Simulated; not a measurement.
## SiC (Moissanite 3C, F-43m): modes against uniaxial strain along [110]

Aim: how do the optical modes of SiC (Moissanite 3C, F-43m) shift and split under this strain?

Main program and level: unnamed code; DFT LDA, scalar-relativistic, plane waves, PAW; PAW set soft_1.

**1. Set-up**

The structure is cubic, space group F-43m (No. 216). The conventional cell has a = 4.358 Å, b = 4.358 Å, c = 4.358 Å, α = 90.00°, β = 90.00°, γ = 90.00°. Nearest to C lie 4 Si at 1.89 Å. Nearest to Si lie 4 C at 1.89 Å. Farther neighbours are not listed.

**2. Relaxation**

The cell and atoms are relaxed, since residual forces and stress would shift the frequencies.

File input.yaml:

```yaml
crystal:
  lattice:
    - [0.0, 2.179, 2.179]
    - [2.179, 0.0, 2.179]
    - [2.179, 2.179, 0.0]
  atoms:
    - { symbol: C, position: [0.75, 0.75, 0.75] }
    - { symbol: Si, position: [0.0, 0.0, 0.0] }
kpoints:
  mp_grid: { grid: [10, 10, 10] }
hamiltonian:
  xc: lda
  pseudopotentials: { kind: paw, paw: { folder: soft_1 }, xc_functional: pbe }
scf:
  occupations: { method: gaussian, width: 0.02 }
output:
  forces: true
  stress: true
  eigenvalues: true
  write_density: true
  write_potential: true
  elf: true
  volumetric_format: npy
relax:
  adjacent_minimum: "off"
  f_tol: 0.005
  max_steps: 80
  cell: { stress_tol: 0.05 }
```

Command:

```
dft run input.yaml --threads 4 --pin off --max-ram 10240MiB --backend cpu --events-out ev --progress --plain --runs-dir out
```

Numbers of over 12 decimals in the logs are rounded to 6 here.

Log:

```text
Engine: dft, aarch64-unknown-linux-gnu
Pseudopotentials: kind: paw
Pseudopotential: C, paw, valence charge 4, recommended cutoff 420 eV (normal), soft_1/C.paw
Pseudopotential: Si, paw, valence charge 4, recommended cutoff 420 eV (normal), soft_1/Si.paw
Functional definition: SPW92
  exchange = slater_x
  correlation = pw_c
Crystal: 2 atoms, lattice volume = 20.692 Å³
Basis set: ecut = 420 eV, 411 PW (Γ)
Bands: 8, of which v1, the nominal top of the filled ones, is band 4 counted from 1 (3 counted from 0)
Symmetry: 24 space group operations
Space group: F-43m (ITA 216), of the structure as read, at distance tolerance 2.7e-5 Å
k-points: 47 of 1000 (time reversal used)
Non-local potential: C, projectors of the file, l = 0: 2, l = 1: 2, l = 2: 1
Non-local potential: Si, projectors of the file, l = 0: 2, l = 1: 2, l = 2: 1
PAW form: soft (Blöchl's): semilocal exchange-correlation on the pseudo side does not see the compensation charge
PAW frozen core: C, regenerated for the run's functional, and the local potential with it (the file was generated under x = pbe(κ = 0.804, μ = 0.219515), c = pbe(β = 0.066725))
PAW frozen core: Si, regenerated for the run's functional, and the local potential with it (the file was generated under x = pbe(κ = 0.804, μ = 0.219515), c = pbe(β = 0.066725))
PAW one-centre angular grid: C, 110 points (default); XC on 64 Gauss nodes
PAW one-centre angular grid: Si, 110 points (default); XC on 64 Gauss nodes
Initial density: superposition of atomic densities (chi_scale 0.1, normalization cell, long waves kept (reshape's long-wave potential 0.00 eV rms))
Initial wavefunctions: pseudopotential atomic-orbital guess
Functional: x = slater, c = lda
SCF iter   1: F=—  HF=-853.735336 eV  |F-HF|=—  |Δ(HF+E_count)|=         —  Δρ=1.37e-1  dr2=4.76e0  ethr=3.10e-3  ⟨swp⟩=6.1  Hψ=3207  notcnv=0
preconditioner: auto → none  [insulator: Δε(μ)=3.327 eV  Ē_g=14.658 eV  σ=0.020 eV  W_gap=1.00  n_scr=0 (ndim 8)  ℏωp=23.1 eV  f_vac=0.000  D(μ)=0.00/eV (n_scr^D=0)  ε∞_Penn≈3.5]
SCF iter   2: F=—  HF=-852.310339 eV  |F-HF|=—  |Δ(HF+E_count)|=    1.42e0  Δρ=5.07e-2  dr2=3.54e-1  ethr=3.10e-3  ⟨swp⟩=3.1  Hψ=1305  notcnv=0
SCF iter   3: F=—  HF=-852.207830 eV  |F-HF|=—  |Δ(HF+E_count)|=   1.03e-1  Δρ=1.88e-2  dr2=3.86e-2  ethr=3.10e-3  ⟨swp⟩=2.3  Hψ=795  notcnv=0
SCF iter   4: F=—  HF=-852.199179 eV  |F-HF|=—  |Δ(HF+E_count)|=   8.65e-3  Δρ=1.34e-3  dr2=1.92e-4  ethr=4.82e-4  ⟨swp⟩=2.0  Hψ=561  notcnv=0
SCF iter   5: F=—  HF=-852.199252 eV  |F-HF|=—  |Δ(HF+E_count)|=   7.22e-5  Δρ=1.68e-4  dr2=1.88e-6  ethr=2.41e-6  ⟨swp⟩=2.4  Hψ=557  notcnv=0
SCF iter   6: F=—  HF=-852.199252 eV  |F-HF|=—  |Δ(HF+E_count)|=   2.36e-7  Δρ=3.53e-5  dr2=1.14e-7  ethr=1.25e-9  ⟨swp⟩=10.3  Hψ=2786  notcnv=0
SCF iter   7: F=-852.199252 eV  HF=-852.199252 eV  |F-HF|=4.22e-10  |Δ(HF+E_count)|=   2.86e-8  Δρ=5.35e-6  dr2=2.24e-9  ethr=1.25e-9  ⟨swp⟩=7.0  Hψ=1639  notcnv=0
SCF 1 converged in 7 iterations: F = -852.199252 eV  dr2 = 2.24e-9
  greatest PAW one-centre occupation: 0.639 electrons in one spin orbital (limit 2), on the C atom at site 0 (counted from 0), in its partial waves of l = 0
relax step   1: F+E_penalty+E_count = -852.19925176 eV  Δ(F+E_penalty+E_count) = +0.000e0 eV  max|allowed force component| = 3.701e-16 eV/Å  Δτ_max = 0.0000 Å  P = -4.419 GPa  Ω = 20.692 Å³  (7 SCF iters, dr2 threshold 1.00e-7 eV, accepted)
Crystal: 2 atoms, lattice volume = 20.475 Å³
Initial density: handed on by an earlier stage of this run
Initial wavefunctions: those handed on with the density
iter 1 solved again at ethr=2.35e-5 eV; its pass at ethr=3.10e-3 eV (dr2=1.88e-3 eV) is discarded
SCF iter   1: F=—  HF=-852.204584 eV  |F-HF|=—  |Δ(HF+E_count)|=         —  Δρ=2.69e-3  dr2=1.83e-3  ethr=2.35e-5  ⟨swp⟩=1.2  Hψ=3318  notcnv=0
preconditioner: auto → none  [insulator: Δε(μ)=1.345 eV  Ē_g=14.023 eV  σ=0.020 eV  W_gap=1.00  n_scr=0 (ndim 8)  ℏωp=23.2 eV  f_vac=0.000  D(μ)=0.00/eV (n_scr^D=0)  ε∞_Penn≈3.7]
SCF iter   2: F=—  HF=-852.204006 eV  |F-HF|=—  |Δ(HF+E_count)|=   5.78e-4  Δρ=7.58e-4  dr2=1.01e-4  ethr=2.29e-5  ⟨swp⟩=2.5  Hψ=729  notcnv=0
SCF iter   3: F=—  HF=-852.203972 eV  |F-HF|=—  |Δ(HF+E_count)|=   3.47e-5  Δρ=2.02e-4  dr2=7.12e-6  ethr=1.26e-6  ⟨swp⟩=2.6  Hψ=549  notcnv=0
SCF iter   4: F=-852.203968 eV  HF=-852.203968 eV  |F-HF|=2.13e-8  |Δ(HF+E_count)|=   3.32e-6  Δρ=2.20e-5  dr2=6.05e-8  ethr=2.50e-9  ⟨swp⟩=6.6  Hψ=2238  notcnv=0
SCF 2 converged in 4 iterations: F = -852.203968 eV  dr2 = 6.05e-8
  greatest PAW one-centre occupation: 0.641 electrons in one spin orbital (limit 2), on the C atom at site 0 (counted from 0), in its partial waves of l = 0
relax step   2: F+E_penalty+E_count = -852.20396844 eV  Δ(F+E_penalty+E_count) = -4.717e-3 eV  max|allowed force component| = 7.401e-17 eV/Å  Δτ_max = 0.0000 Å  P = -2.105 GPa  Ω = 20.475 Å³  energy of the carried Pulay correction = +2.774e-4 eV  (4 SCF iters, dr2 threshold 2.00e-7 eV, accepted)
Crystal: 2 atoms, lattice volume = 20.281 Å³
iter 1 solved again at ethr=1.93e-5 eV; its pass at ethr=3.10e-3 eV (dr2=1.55e-3 eV) is discarded
SCF iter   1: F=—  HF=-852.205971 eV  |F-HF|=—  |Δ(HF+E_count)|=         —  Δρ=2.45e-3  dr2=1.51e-3  ethr=1.93e-5  ⟨swp⟩=1.2  Hψ=3285  notcnv=0
preconditioner: auto → none  [insulator: Δε(μ)=1.334 eV  Ē_g=14.110 eV  σ=0.020 eV  W_gap=1.00  n_scr=0 (ndim 8)  ℏωp=23.3 eV  f_vac=0.000  D(μ)=0.00/eV (n_scr^D=0)  ε∞_Penn≈3.7]
SCF iter   2: F=—  HF=-852.205493 eV  |F-HF|=—  |Δ(HF+E_count)|=   4.78e-4  Δρ=6.83e-4  dr2=7.97e-5  ethr=1.88e-5  ⟨swp⟩=2.5  Hψ=729  notcnv=0
SCF iter   3: F=—  HF=-852.205466 eV  |F-HF|=—  |Δ(HF+E_count)|=   2.72e-5  Δρ=1.87e-4  dr2=5.90e-6  ethr=9.96e-7  ⟨swp⟩=2.6  Hψ=548  notcnv=0
SCF iter   4: F=-852.205463 eV  HF=-852.205463 eV  |F-HF|=1.87e-8  |Δ(HF+E_count)|=   2.76e-6  Δρ=2.06e-5  dr2=5.33e-8  ethr=2.50e-9  ⟨swp⟩=6.4  Hψ=2138  notcnv=0
SCF 3 converged in 4 iterations: F = -852.205463 eV  dr2 = 5.33e-8
  greatest PAW one-centre occupation: 0.642 electrons in one spin orbital (limit 2), on the C atom at site 0 (counted from 0), in its partial waves of l = 0
relax step   3: F+E_penalty+E_count = -852.20546310 eV  Δ(F+E_penalty+E_count) = -1.495e-3 eV  max|allowed force component| = 1.203e-16 eV/Å  Δτ_max = 0.0000 Å  P = +0.062 GPa  Ω = 20.281 Å³  energy of the carried Pulay correction = +5.272e-4 eV  (4 SCF iters, dr2 threshold 2.00e-7 eV, accepted)
[...]
relax step   4: F+E_penalty+E_count = -852.20545710 eV  Δ(F+E_penalty+E_count) = +5.994e-6 eV  max|allowed force component| = 9.946e-17 eV/Å  Δτ_max = 0.0000 Å  P = +0.000 GPa  Ω = 20.286 Å³  energy of the carried Pulay correction = +5.201e-4 eV  (3 SCF iters, dr2 threshold 9.49e-9 eV, accepted)
Initial wavefunctions: pseudopotential atomic-orbital guess (no wavefunctions were taken with the density)
iter 1 solved again at ethr=1.23e-7 eV; its pass at ethr=3.10e-3 eV (dr2=9.87e-6 eV) is discarded
SCF iter   1: F=—  HF=-852.204955 eV  |F-HF|=—  |Δ(HF+E_count)|=         —  Δρ=6.28e-5  dr2=1.06e-7  ethr=1.23e-7  ⟨swp⟩=3.1  Hψ=4431  notcnv=0
preconditioner: auto → none  [insulator: Δε(μ)=1.301 eV  Ē_g=14.096 eV  σ=0.020 eV  W_gap=1.00  n_scr=0 (ndim 8)  ℏωp=23.3 eV  f_vac=0.000  D(μ)=0.00/eV (n_scr^D=0)  ε∞_Penn≈3.7]
SCF iter   2: F=—  HF=-852.204955 eV  |F-HF|=—  |Δ(HF+E_count)|=   2.25e-7  Δρ=3.11e-5  dr2=2.49e-8  ethr=1.32e-9  ⟨swp⟩=2.3  Hψ=558  notcnv=0
SCF iter   3: F=—  HF=-852.204955 eV  |F-HF|=—  |Δ(HF+E_count)|=   2.85e-8  Δρ=7.70e-6  dr2=5.09e-9  ethr=3.11e-10  ⟨swp⟩=2.0  Hψ=537  notcnv=0
SCF iter   4: F=-852.204955 eV  HF=-852.204955 eV  |F-HF|=9.09e-13  |Δ(HF+E_count)|=  1.97e-10  Δρ=5.50e-7  dr2=1.79e-11  ethr=1.00e-12  ⟨swp⟩=4.9  Hψ=1814  notcnv=0
SCF 5 converged in 4 iterations: F = -852.204955 eV  dr2 = 1.79e-11
relax step   5: F+E_penalty+E_count = -852.20495544 eV  Δ(F+E_penalty+E_count) = +5.017e-4 eV  max|allowed force component| = 7.170e-17 eV/Å  Δτ_max = 0.0000 Å  P = -0.041 GPa  Ω = 20.286 Å³  stress off target by 4.06e-2 GPa  SCF on the basis re-selected at this cell (its energy is not comparable with the rows above)  (4 SCF iters)
basis re-selected at this cell: Δ(F+E_penalty+E_count) = +5.017e-4 eV, ΔP = -0.041 GPa vs the last step (what re-selecting the basis moved, of the pressure what is left beyond the Pulay correction that the steps carried, after the strain that the cell walked since its last selection, with what the two solves' SCF thresholds leave and, on support functions, any second-order correction that the steps lacked; it is no m [...]
SCF converged after 4 iterations
Free energy (F): -852.204955 eV
Harris-Foulkes:  -852.204955 eV  (|F-HF|=9.09e-13)
Internal energy: -852.204955 eV  (E = F + TS)
E sigma→0 (E₀):  -852.204955 eV
Fermi energy:    10.146731 eV
--- Per-component energies (eV) ---
  E_band       = 28.623212
  E_kinetic    = 134.314714
  E_local      = -95.856424  (includes V_loc(G=0)·N_el)
  E_nonlocal   = 47.391120
  E_hartree    = 31.336274
  E_xc         = -105.209988
  E_vxc        = -109.124426  (∫ρ·V_xc dr)
  E_paw        = -577.657827  (= ΣΔE_a)
  E_vpaw       = -10.774355  (= ΣTr[D̂ρ^β])
  E_aug_tail   = 0.000048  (compensation charges beyond the density's cutoff)
  E_ewald      = -286.670034
  E_core_change = 0.147163  (= ΣΔE_core)
  E_smearing   = -0.000000  (= −TS)
  E_closure    = 0.000000  (closes the sum)
  Σ components = -852.204955   (vs F -852.204955, Δ=0.00e0)
--- Forces (eV/Å), atoms counted from 1 ---
  atom   1  C      0.00000000    -0.00000000    -0.00000000
  atom   2  Si    -0.00000000    -0.00000000     0.00000000
  max |Σ_I F_I| component: 1.25e-16 eV/Å
--- Stress (GPa, compression-positive) ---
       -0.040648       0.000000       0.000000
       -0.000000      -0.040648       0.000000
        0.000000       0.000000      -0.040648
  P = ⅓ Tr σ = -0.0406 GPa (-0.406 kbar)
--- Band table (eV; the first three rows and the last of 47) ---
  k-point 0: bands = ["-5.9834", "9.4964", "9.4964", "9.4964", "15.9893", "16.8289", "16.8289", "16.8289"]
  k-point 1: bands = ["-5.7843", "8.4950", "9.3614", "9.3614", "16.1727", "17.0735", "17.0735", "17.1538"]
  k-point 2: bands = ["-5.1953", "6.3654", "9.0513", "9.0513", "15.8219", "17.4293", "17.4293", "18.3660"]
  k-point 46: bands = ["-0.5599", "2.3083", "4.5896", "4.8244", "14.1450", "17.5559", "19.5945", "20.7197"]
--- Relaxed structure (4 steps of the walk, 4 accepted, 1 SCFs on fresh bases) ---
  F+E_penalty+E_count = -852.20495544 eV   max|allowed force component| = 7.170e-17 eV/Å   (the final SCF, on the basis selected at the relaxed cell)
  cell:  # Å, volume = 20.2862 Å³
    - [0, 2.164662, 2.164662]
    - [2.164662, 0, 2.164662]
    - [2.164662, 2.164662, 0]
  atoms:
    - { symbol: C, position: [0.75, 0.75, 0.75] }
    - { symbol: Si, position: [0, 0, 0] }
```

Run time: 1.7 s. Hardware: 4 threads of Arm Neoverse V2, shared host; peak memory 0.27 GiB; 5.8 s of CPU time.

Step by step:

| step | energy less that of the first step (eV) | largest force component (eV/Å) | pressure (GPa) | volume (Å³) |
| --- | --- | --- | --- | --- |
| 1 | 0.0000 | 0.0000 | -4.42 | 20.69 |
| 2 | -0.0047 | 0.0000 | -2.11 | 20.47 |
| 3 | -0.0062 | 0.0000 | 0.06 | 20.28 |
| 4 | -0.0062 | 0.0000 | 0.00 | 20.29 |
| 5* | -0.0057 | 0.0000 | -0.04 | 20.29 |

Relaxation steps marked * repeat the geometry before them on a plane-wave basis chosen anew for their cell, so energy and pressure can jump there.

Forces are held to the 24 operations that the run works with; a distortion that breaks them can't arise in this run.

| conventional cell, symmetrised | before | after | change |
| --- | --- | --- | --- |
| a (Å) | 4.358 | 4.329 | -0.7 % |
| b (Å) | 4.358 | 4.329 | -0.7 % |
| c (Å) | 4.358 | 4.329 | -0.7 % |
| volume (Å³/atom) | 10.35 | 10.14 | -2.0 % |

Final coordinates:

```xyz
2
Lattice="0.0000 2.1647 2.1647 2.1647 0.0000 2.1647 2.1647 2.1647 0.0000" Properties=species:S:1:pos:R:3 pbc="T T T"
C     3.2470    3.2470    3.2470
Si    0.0000    0.0000    0.0000
```

Numbers from this step:

```
pressure          : -0.04065 GPa
gap on the k-mesh : 1.301 eV
volume per atom   : 10.14 Å³
```

Valence density in the ac plane of a cell with a along [110], b along [-110] and c along [001] of the cube at fractional y = 0.500, with atoms of C and Si within 0.2 Å of it. It is the smooth field of the valence electrons, not physical close to the nuclei.

Ten even steps from '0' (0.1 e/Å³) to '9' (1.7 e/Å³), each cell a mean:
```
32100012331000013
85200025873100137
98411148996211269
98521258996322379
65421245665311356
22210122222200222
01100011011100110
00111110000111100
00011100000011000
00000000000000000
00000000000000000
10000000110000001
```
Columns run along a (6.1 Å), rows up along c (4.3 Å), edges of the conventional cell, whose origin can differ from the input's. Atoms in or near the plane, at fractional coordinates: C at (0.50, 0.75), C at (0.00, 0.75), Si at (0.75, 0.50), Si at (0.25, 0.50).

ELF in the ac plane of a cell with a along [110], b along [-110] and c along [001] of the cube at fractional y = 0.500, with atoms of C and Si within 0.2 Å of it. It is the smooth field of the valence electrons, not physical close to the nuclei.

Values, 7 rows by 16 columns, each cell a mean:
```
0.70 0.63 0.39 0.12 0.07 0.26 0.55 0.69 0.70 0.63 0.39 0.12 0.07 0.26 0.55 0.69
0.21 0.63 0.73 0.46 0.35 0.65 0.74 0.37 0.21 0.63 0.73 0.46 0.35 0.65 0.74 0.37
0.64 0.85 0.87 0.53 0.38 0.77 0.89 0.73 0.64 0.85 0.87 0.53 0.38 0.77 0.89 0.73
0.54 0.60 0.45 0.28 0.30 0.34 0.58 0.57 0.54 0.60 0.45 0.28 0.30 0.34 0.58 0.57
0.10 0.18 0.27 0.34 0.35 0.30 0.22 0.13 0.10 0.18 0.27 0.34 0.35 0.30 0.22 0.13
0.07 0.08 0.14 0.20 0.22 0.17 0.10 0.07 0.07 0.08 0.14 0.20 0.22 0.17 0.10 0.07
0.39 0.25 0.09 0.04 0.04 0.06 0.17 0.34 0.39 0.25 0.09 0.04 0.04 0.06 0.17 0.34
```
Columns run along a (6.1 Å), rows up along c (4.3 Å), edges of the conventional cell, whose origin can differ from the input's. Atoms in or near the plane, at fractional coordinates: C at (0.50, 0.75), C at (0.00, 0.75), Si at (0.75, 0.50), Si at (0.25, 0.50).

Electrostatic potential energy in the ac plane of a cell with a along [110], b along [-110] and c along [001] of the cube at fractional y = 0.500, with atoms of C and Si within 0.2 Å of it. With pseudopotentials it is smooth inside the atoms' cores, unlike the true potential.

Ten even steps from '_' (-43 eV) to '@' (13 eV), each cell a mean:
```
%%@@@@@@@@@@@@@@%%%%@@@@@@@@@@@@%%
::**@@@@@@@@@@**::==%%@@@@@@@@%%==
__::%%@@@@@@%%::____**@@@@@@@@++__
__==##****####--__..**##****##**..
++##**------**##++**##==----==##**
@@%%====%%====%%@@%%**--##**--##@@
@@%%++--++--++%%@@@@##--++==--##@@
@@@@##==--==##@@@@@@%%++----**%%@@
@@@@@@%%##%%@@@@@@@@@@%%%%%%%%@@@@
@@@@@@@@@@@@@@@@@@@@@@@@@@@@@@@@@@
@@@@@@@@@@@@@@@@@@@@@@@@@@@@@@@@@@
@@@@@@@@@@@@@@@@@@@@@@@@@@@@@@@@@@
```
Columns run along a (6.1 Å; values clipped at the 3rd and 97th percentile), rows up along c (4.3 Å), edges of the conventional cell, whose origin can differ from the input's. Atoms in or near the plane, at fractional coordinates: C at (0.50, 0.75), C at (0.00, 0.75), Si at (0.75, 0.50), Si at (0.25, 0.50).

In this step the volume went from 10.35 to 10.14 Å³/atom.

**3. Tight relaxation**

Phonons need small forces and stress, so the relaxation is finished with tight tolerances on 12×12×12 k points.

File input.yaml:

```yaml
crystal:
  lattice:
    - [0.0, 2.1646624425, 2.1646624425]
    - [2.1646624425, 0.0, 2.1646624425]
    - [2.1646624425, 2.1646624425, 0.0]
  atoms:
    - { symbol: C, position: [0.75, 0.75, 0.75] }
    - { symbol: Si, position: [0.0, 0.0, 0.0] }
kpoints:
  mp_grid: { grid: [12, 12, 12] }
hamiltonian:
  xc: lda
  pseudopotentials: { kind: paw, paw: { folder: soft_1 }, xc_functional: pbe }
scf:
  occupations: { method: fixed }
output:
  forces: true
  stress: true
  eigenvalues: true
relax:
  adjacent_minimum: "off"
  f_tol: 0.001
  max_steps: 60
  cell: { stress_tol: 0.01 }
```

Log:

```text
[...]
Crystal: 2 atoms, lattice volume = 20.286 Å³
Basis set: ecut = 420 eV, 411 PW (Γ)
Bands: 8, of which v1, the nominal top of the filled ones, is band 4 counted from 1 (3 counted from 0)
Symmetry: 24 space group operations
[...]
k-points: 72 of 1728 (time reversal used)
[...]
0.000000       0.000000      -0.000044
  P = ⅓ Tr σ = -0.0000 GPa (-0.000 kbar)
--- Band table (eV; the first three rows and the last of 72) ---
[...]
--- Relaxed structure (3 steps of the walk, 3 accepted, 1 SCFs on fresh bases) ---
[...]
cell:  # Å, volume = 20.2826 Å³
    - [0, 2.164534, 2.164534]
    - [2.164534, 0, 2.164534]
    - [2.164534, 2.164534, 0]
  atoms:
    - { symbol: C, position: [0.75, 0.75, 0.75] }
    - { symbol: Si, position: [0, 0, 0] }
[key lines of the parts left out:]
SCF converged after 4 iterations
Free energy (F): -852.205128 eV
Fermi energy:    9.498478 eV
```

The job ended after 1.7 s (4 threads; peak memory 0.27 GiB; 5.9 s of CPU time).

Little changed from the start: no atom moved by 0.005 Å and no cell edge by 0.1 %.

This step gave:

```yaml
pressure: -4.44e-5 GPa
```

The forces vanish by symmetry and the pressure is 0.000 GPa, within the tolerances set. The cell now holds 10.14 Å³/atom.

[end of part 1 of 3]

[Logs are printed without paths, hosts, clocks, repeated set-up lines and the standing remarks that a program may print on its own settings, such as how far it seeks lower states.]

[Hosts, paths, dates, database ids (printed as entryN), source tags and the programs' standing remarks are cut or masked in the printed files.]
